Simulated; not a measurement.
System: DyN (rock salt type), 2 atoms in the cell.

Level of theory: PBE, all-electron LAPW, point nucleus in a development build.

k-mesh 8×8×8 Γ-centred; Fermi–Dirac smearing of 0.1 eV; no spin polarisation; no spin–orbit coupling.

```yaml
crystal:
  lattice:
    - [0.00000, 2.45250, 2.45250]
    - [2.45250, 0.00000, 2.45250]
    - [2.45250, 2.45250, 0.00000]
  atoms:
    - { symbol: Dy, position: [0.00000, 0.00000, 0.00000] }
    - { symbol: N, position: [0.50000, 0.50000, 0.50000] }
```
Lattice in Å, positions in fractions of it.

Question: Would the cell expand or shrink if it were free to relax?

Answer: The pressure is -3.49 GPa, so at these settings the cell is stretched and would shrink.

The k-mesh is modest, so these values aren't fully converged in k. The open f shell is treated without spin here, so this is a model state and not the ground state.
